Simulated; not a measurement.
Input and command of a calculation (plane waves; scalar-relativistic PAW potentials unless the input names others):

```yaml
crystal:
  lattice:
    - [-3.5176957571, 3.5176957571, 3.0273664803]
    - [3.5176957571, -3.5176957571, 3.0273664803]
    - [3.5176957571, 3.5176957571, -3.0273664803]
  atoms:
    - { symbol: Na, position: [0.75, 0.25, 0.5] }
    - { symbol: Na, position: [0.0, 0.0, 0.0] }
    - { symbol: B, position: [0.25, 0.75, 0.5] }
    - { symbol: B, position: [0.5, 0.5, 0.0] }
    - { symbol: F, position: [0.1992033855, 0.3614811346, 0.8377222509] }
    - { symbol: F, position: [0.1114811346, 0.7737588837, 0.6622777491] }
    - { symbol: F, position: [0.5237588837, 0.3614811346, 0.1622777491] }
    - { symbol: F, position: [0.1114811346, 0.4492033855, 0.3377222509] }
    - { symbol: F, position: [0.5507966145, 0.8885188654, 0.6622777491] }
    - { symbol: F, position: [0.6385188654, 0.8007966145, 0.1622777491] }
    - { symbol: F, position: [0.2262411163, 0.8885188654, 0.3377222509] }
    - { symbol: F, position: [0.6385188654, 0.4762411163, 0.8377222509] }
basis:
  ecutwfc: 420
kpoints:
  mp_grid: { grid: [6, 6, 6] }
hamiltonian:
  xc: pbe
scf:
  occupations: { method: gaussian, width: 0.02 }
  mixing: { algorithm: anderson, beta: 0.05, ndim: 8 }
  initial_density: { chi_scale: 0.3 }
output:
  forces: true
  eigenvalues: true
  stress: true
relax:
  adjacent_minimum: "off"
  f_tol: 0.01
  max_steps: 80
  cell: { stress_tol: 0.05 }
```

```bash
dft run input.yaml --threads 1 --pin off --max-ram 2560MiB --backend cpu --events-out ev --progress --plain --runs-dir out
```

Abridged log:
```
Pseudopotentials: kind: paw
Pseudopotential: Na, paw, valence charge 9, recommended cutoff 420 eV (normal)
Pseudopotential: B, paw, valence charge 3, recommended cutoff 420 eV (normal)
Pseudopotential: F, paw, valence charge 7, recommended cutoff 420 eV (normal)
Functional definition: PBE
Crystal: 12 atoms, lattice volume = 149.845 Å³
Basis set: ecut = 420 eV, 2935 PW (Γ), exchange–correlation on 80×80×80 points (8 copies of the dense FFT grid, shifted against one another)
Bands: 52, of which v1, the nominal top of the filled ones, is band 40 counted from 1 (39 counted from 0)
Symmetry: 16 space group operations
Space group: I41/amd (ITA 141), of the structure as read, at distance tolerance 5.3e-5 Å
k-points: 30 of 216
Initial density: superposition of atomic densities (chi_scale 0.3, normalization cell, long waves kept (reshape's long-wave potential 0.26 eV rms))
Initial wavefunctions: pseudopotential atomic-orbital guess
Functional: x = pbe(κ = 0.804, μ = 0.21951497), c = pbe(β = 0.06672455)
SCF iter   1: F=—  HF=-9840.156236 eV  |F-HF|=—  |Δ(HF+E_count)|=         —  Δρ=3.59e-1  dr2=2.15e2  ethr=3.10e-3  ⟨swp⟩=8.1  Hψ=7753  notcnv=0  defer=38
SCF iter   2: F=—  HF=-9828.450221 eV  |F-HF|=—  |Δ(HF+E_count)|=    1.17e1  Δρ=3.21e-1  dr2=1.75e2  ethr=3.10e-3  ⟨swp⟩=4.0  Hψ=3346  notcnv=0  defer=138  κ⁻¹=1.0e0(r=1)
SCF iter   3: F=—  HF=-9782.263272 eV  |F-HF|=—  |Δ(HF+E_count)|=    4.62e1  Δρ=1.32e-1  dr2=3.23e1  ethr=3.10e-3  ⟨swp⟩=7.9  Hψ=5430  notcnv=0  defer=177  κ⁻¹=6.9e-5(r=2)
SCF iter   4: F=—  HF=-9782.217008 eV  |F-HF|=—  |Δ(HF+E_count)|=   4.63e-2  Δρ=1.32e-1  dr2=3.22e1  ethr=3.10e-3  ⟨swp⟩=1.1  Hψ=1812  notcnv=0  defer=167  κ⁻¹=5.3e-8(r=3)
SCF iter   5: F=—  HF=-9782.624672 eV  |F-HF|=—  |Δ(HF+E_count)|=   4.08e-1  Δρ=1.31e-1  dr2=3.27e1  ethr=3.10e-3  ⟨swp⟩=1.8  Hψ=1450  notcnv=0  defer=167  κ⁻¹=2.8e-8(r=4)
SCF iter   6: F=—  HF=-9767.138573 eV  |F-HF|=—  |Δ(HF+E_count)|=    1.55e1  Δρ=7.75e-2  dr2=6.16e0  ethr=3.10e-3  ⟨swp⟩=7.8  Hψ=4598  notcnv=0  defer=179  κ⁻¹=1.8e-8(r=5)
SCF iter   7: F=—  HF=-9767.283696 eV  |F-HF|=—  |Δ(HF+E_count)|=   1.45e-1  Δρ=5.75e-2  dr2=5.49e0  ethr=3.10e-3  ⟨swp⟩=3.6  Hψ=3129  notcnv=0  defer=184  κ⁻¹=1.8e-8(r=6)
SCF iter   8: F=—  HF=-9764.677434 eV  |F-HF|=—  |Δ(HF+E_count)|=    2.61e0  Δρ=2.16e-2  dr2=3.35e-1  ethr=3.10e-3  ⟨swp⟩=6.6  Hψ=3385  notcnv=0  defer=184  κ⁻¹=6.2e-9(r=7)
   ...
SCF iter   8: F=-9764.680242 eV  HF=-9764.680242 eV  |F-HF|=1.40e-9  |Δ(HF+E_count)|=   8.82e-9  Δρ=4.86e-6  dr2=1.52e-8  ethr=3.97e-11  ⟨swp⟩=4.7  Hψ=4494  notcnv=0
SCF 3 converged in 8 iterations: F = -9764.680242 eV  dr2 = 1.52e-8
   ...
SCF iter   4: F=—  HF=-9764.679275 eV  |F-HF|=—  |Δ(HF+E_count)|=   4.68e-5  Δρ=1.73e-5  dr2=3.71e-8  ethr=8.44e-11  ⟨swp⟩=2.0  Hψ=2278  notcnv=0  κ⁻¹=1.5e-4(r=3)
SCF iter   5: F=—  HF=-9764.679290 eV  |F-HF|=—  |Δ(HF+E_count)|=   1.50e-5  Δρ=1.13e-6  dr2=1.27e-9  ethr=4.64e-11  ⟨swp⟩=2.0  Hψ=2690  notcnv=0  κ⁻¹=1.4e-6(r=4)
SCF iter   6: F=—  HF=-9764.679290 eV  |F-HF|=—  |Δ(HF+E_count)|=   4.79e-9  Δρ=1.18e-6  dr2=1.15e-9  ethr=1.59e-12  ⟨swp⟩=2.0  Hψ=2700  notcnv=0  κ⁻¹=1.1e-6(r=5)
SCF iter   7: F=-9764.679290 eV  HF=-9764.679290 eV  |F-HF|=5.09e-11  |Δ(HF+E_count)|=   6.72e-9  Δρ=3.05e-7  dr2=1.11e-10  ethr=1.00e-12  ⟨swp⟩=3.4  Hψ=6325  notcnv=0
SCF 4 converged in 7 iterations: F = -9764.679290 eV  dr2 = 1.11e-10
SCF converged after 7 iterations
Stability not checked: this state was not tested for a lower state beside it, because the mixer in use, unlike msr1, does not test its closes by its own steps (another_mixer; see scf.mixing.algorithm and scf.lower_state_search)
Free energy (F): -9764.679290 eV
Harris-Foulkes:  -9764.679290 eV  (|F-HF|=5.09e-11)
Internal energy: -9764.679290 eV  (E = F + TS)
E sigma→0 (E₀):  -9764.679290 eV
Fermi energy:    2.909416 eV
--- Forces (eV/Å), atoms counted from 1 ---
  atom   1  Na     0.00000000     0.00000000     0.00000000
  atom   2  Na     0.00000000     0.00000000     0.00000000
  atom   3  B      0.00000000     0.00000000     0.00000000
  atom   4  B      0.00000000     0.00000000     0.00000000
  atom   5  F      0.00000000     0.00260552    -0.00222694
  atom   6  F     -0.00260552     0.00000000    -0.00222694
  atom   7  F      0.00000000    -0.00260552    -0.00222694
  atom   8  F      0.00260552     0.00000000    -0.00222694
  atom   9  F      0.00000000    -0.00260552     0.00222694
  atom  10  F     -0.00260552     0.00000000     0.00222694
  atom  11  F      0.00000000     0.00260552     0.00222694
  atom  12  F      0.00260552     0.00000000     0.00222694
--- Stress (GPa, compression-positive) ---
       -0.004556       0.000000       0.000000
        0.000000      -0.004556       0.000000
        0.000000       0.000000      -0.029868
  P = ⅓ Tr σ = -0.0130 GPa (-0.130 kbar)
--- Relaxed structure (3 steps of the walk, 3 accepted, 1 SCFs on fresh bases) ---
  F+E_penalty+E_count = -9764.67928986 eV   max|allowed force component| = 2.606e-3 eV/Å   (the final SCF, on the basis selected at the relaxed cell)
  cell:  # Å, volume = 149.5666 Å³
    - [-3.51980895, 3.51980895, 3.01811938]
    - [3.51980895, -3.51980895, 3.01811938]
    - [3.51980895, 3.51980895, -3.01811938]
  atoms:
    - { symbol: Na, position: [0.74999999, 0.25, 0.5] }
    - { symbol: Na, position: [0.0, 0.0, 0.0] }
    - { symbol: B, position: [0.25, 0.74999999, 0.5] }
    - { symbol: B, position: [0.49999999, 0.49999999, 0.0] }
    - { symbol: F, position: [0.19891982, 0.36114688, 0.83777293] }
    - { symbol: F, position: [0.11114688, 0.77337395, 0.66222706] }
    - { symbol: F, position: [0.52337395, 0.36114688, 0.16222706] }
    - { symbol: F, position: [0.11114688, 0.44891982, 0.33777293] }
    - { symbol: F, position: [0.55108017, 0.88885311, 0.66222706] }
    - { symbol: F, position: [0.63885311, 0.80108017, 0.16222706] }
    - { symbol: F, position: [0.22662604, 0.88885311, 0.33777293] }
    - { symbol: F, position: [0.63885311, 0.47662604, 0.83777293] }
```

Apart from outputs and empty bands, the input differs from a reference run on usual settings in scf.mixing.algorithm: not typed → "anderson"; scf.mixing.beta: not typed → 0.05; scf.mixing.ndim: not typed → 8; scf.initial_density.chi_scale: not typed → 0.3. The reference, at the same start, ended its own course with a relaxed volume of 12.46 Å³/atom, pressure -0.01 GPa, largest force 0.003 eV/Å, gap on the mesh 7.86 eV. This run converged in 43 SCF iterations over all its steps (reference: 19) with an energy at zero smearing within 0.01 meV/atom of the reference's, a relaxed volume of 12.46 Å³/atom, pressure -0.01 GPa, largest force 0.003 eV/Å, gap on the mesh 7.86 eV.

It took 84 s on 1 thread of Arm Neoverse V1 (shared host), peak memory 0.46 GiB.